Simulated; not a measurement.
# TeO₃: pressure and energy above lowest point as volume per atom varies

All results are calculated (development build). Equation of state of a cubic crystal from periodic Kohn-Sham density functional theory without spin; pressure corrected for the finite basis.

Cell of the first row (space group Pm-3m, No. 221):
```
cell vectors (Å)
   3.7681     0.0000     0.0000
   0.0000     3.7681     0.0000
   0.0000     0.0000     3.7681
atoms (fractions of the cell vectors)
Te  0.00000  0.00000  0.00000
O   0.50000  0.00000  0.00000
O   0.00000  0.50000  0.00000
O   0.00000  0.00000  0.50000
```

Settings of every row: formula TeO3; structure type ReO3; functional PBE; spin treatment none; k mesh 14x14x14; occupation method fermi-dirac; occupation width 0.061225619 eV; wave cutoff 700 eV; datasets soft-1 PAW; density cutoff ratio 4.

Limits: a cubic model structure, not a phase known at ambient conditions; modest k-mesh, values are not fully converged in k; the SCF threshold is loose for a stress in some rows; no spin-orbit coupling, which can matter with elements this heavy.

```csv
row,volume per atom (Å³),pressure (GPa),energy above lowest point (meV/atom)
1,13.376,8.636,20.78
2,13.66,?,?
3,13.945,2.332,1.81
4,14.229,-0.195,0
5,14.514,-2.475,2.37
6,15.083,-6.545,18.75
```

Question: what pressure and energy above lowest point should row 2 give?

Worked fit of pressure. Take u = (V_r/V)^(2/3) − 1 with V_r = 14.229 Å³ an atom, which is twice the finite (Eulerian) strain; such expansions in the strain, on which the Birch-Murnaghan equation of state is built, carry the rest volume and the bulk modulus. The shown rows have u = 0.04207, 0.01353, 0, -0.01313, -0.03811. Least squares give pressure = −0.2039 + 186.46 × u + 547.77 × u² GPa; a straight line predicts inner rows, each left out in turn, worse (root mean square 0.44 against 0.11 GPa). The rows lie off it by 0.026, -0.087, 0.009, 0.083, -0.031 (root mean square 0.057 GPa). The pressure vanishes at u = 0.0011, or V = 14.21 Å³ an atom, and there the bulk modulus at fixed shape and fractions is B = −V dP/dV = (2/3)(1 + u) dP/du = 125 GPa. The withheld row has u = 0.02758, so the fit gives −0.2039 + 186.46 × (0.02758) + 547.77 × (0.02758)² = 5.355 GPa.

The calculation gave 5.272 GPa. The fit lies 0.083 GPa (1.6 % of the value, 0.55 % of the column's range) above it; its largest miss of a shown row is 0.087 GPa.

Worked fit of energy above lowest point. Take u = (V_r/V)^(2/3) − 1 with V_r = 14.229 Å³ an atom, which is twice the finite (Eulerian) strain; such expansions in the strain, on which the Birch-Murnaghan equation of state is built, carry the rest volume and the bulk modulus. The shown rows have u = 0.04207, 0.01353, 0, -0.01313, -0.03811. Least squares give energy above lowest point = −0.063 − 23.77 × u + 12334.3 × u² meV/atom; a straight line predicts inner rows, each left out in turn, worse (root mean square 9.6 against 0.084 meV/atom). The rows lie off it by 0.01, -0.06, 0.06, -0.01, -0.01 (root mean square 0.039 meV/atom). Its lowest point lies at u = 0.0010, or V = 14.21 Å³ an atom, and the curvature there gives the bulk modulus at fixed shape and fractions, B = (4/9)(1 + u)² E″(u)/V = 124 GPa. The withheld row has u = 0.02758, so the fit gives −0.063 − 23.77 × (0.02758) + 12334.3 × (0.02758)² = 8.66 meV/atom.

The calculation gave 8.55 meV/atom. The fit lies 0.11 meV/atom (1.3 % of the value, 0.53 % of the column's range) above it; its largest miss of a shown row is 0.06 meV/atom.
